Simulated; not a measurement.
Method: DFT PBE, scalar-relativistic, plane waves, PAW. Settings: cutoff 420 eV, Γ-centred meshes spaced at most about 0.3 Å⁻¹, and about 0.25 Å⁻¹ or finer for metals (2π included), Gaussian smearing. No spin polarisation.

All energies are static (0 K, no zero-point motion).

Question: Which of these relaxed structures of Cs₃TeP₃ is the lowest in energy?
A.

```cif
data_structure
_symmetry_space_group_name_H-M 'P3m1'
_symmetry_Int_Tables_number 156
_cell_length_a 7.0387
_cell_length_b 7.0387
_cell_length_c 7.3416
_cell_angle_alpha 90.000
_cell_angle_beta 90.000
_cell_angle_gamma 120.000
_cell_volume 314.99
loop_
_atom_site_label
_atom_site_type_symbol
_atom_site_symmetry_multiplicity
_atom_site_Wyckoff_symbol
_atom_site_fract_x
_atom_site_fract_y
_atom_site_fract_z
_atom_site_occupancy
Cs1 Cs 1 b 0.33333 0.66667 0.93057 1
Cs2 Cs 1 c 0.66667 0.33333 0.06998 1
Cs3 Cs 1 a 0.00000 0.00000 0.50911 1
Te1 Te 1 a 0.00000 0.00000 0.01146 1
P1 P 3 d 0.56390 0.43610 0.57162 1
```

B.

```cif
data_structure
_symmetry_space_group_name_H-M 'P-62m'
_symmetry_Int_Tables_number 189
_cell_length_a 8.5336
_cell_length_b 8.5336
_cell_length_c 4.8076
_cell_angle_alpha 90.000
_cell_angle_beta 90.000
_cell_angle_gamma 120.000
_cell_volume 303.20
loop_
_atom_site_label
_atom_site_type_symbol
_atom_site_symmetry_multiplicity
_atom_site_Wyckoff_symbol
_atom_site_fract_x
_atom_site_fract_y
_atom_site_fract_z
_atom_site_occupancy
Cs1 Cs 3 g 0.61877 0.00000 0.50000 1
Te1 Te 1 a 0.00000 0.00000 0.00000 1
P1 P 3 f 0.27963 0.00000 0.00000 1
```

C.

```cif
data_structure
_symmetry_space_group_name_H-M 'P-1'
_symmetry_Int_Tables_number 2
_cell_length_a 6.3312
_cell_length_b 6.7964
_cell_length_c 7.7375
_cell_angle_alpha 90.286
_cell_angle_beta 109.363
_cell_angle_gamma 94.951
_cell_volume 312.74
loop_
_atom_site_label
_atom_site_type_symbol
_atom_site_symmetry_multiplicity
_atom_site_Wyckoff_symbol
_atom_site_fract_x
_atom_site_fract_y
_atom_site_fract_z
_atom_site_occupancy
Cs1 Cs 2 i 0.88111 0.46672 0.72059 1
Cs2 Cs 1 d 0.50000 0.00000 0.00000 1
Te1 Te 1 b 0.00000 0.00000 0.50000 1
P1 P 2 i 0.59816 0.88705 0.53327 1
P2 P 1 e 0.50000 0.50000 0.00000 1
```

Answer: A. The next of these, C, lies 260 meV/atom higher. Forms: A P3m1; C P-1; B P-62m. Counting P or Te atoms around Cs (for each partner element, those within 1.25 times its shortest distance or 1.15 times the sum of covalent radii, where it is the nearest in units of that sum or under 1.3; a slash parts the counts of unlike sites): A has Cs 6/8/9; C has Cs 7/8; B has Cs 8. A holds P–P units of three or more atoms (shortest 2.17 Å); C holds P–P pairs (shortest 2.02 Å) (bonds between like non-metal atoms; other contacts aren't counted). All come from invented guesses.

These runs have no spin–orbit coupling, which can matter for Te. Cells relaxed within their symmetry can be saddle points. Some types were kept out of the candidates beforehand, so the set may lack a known form.
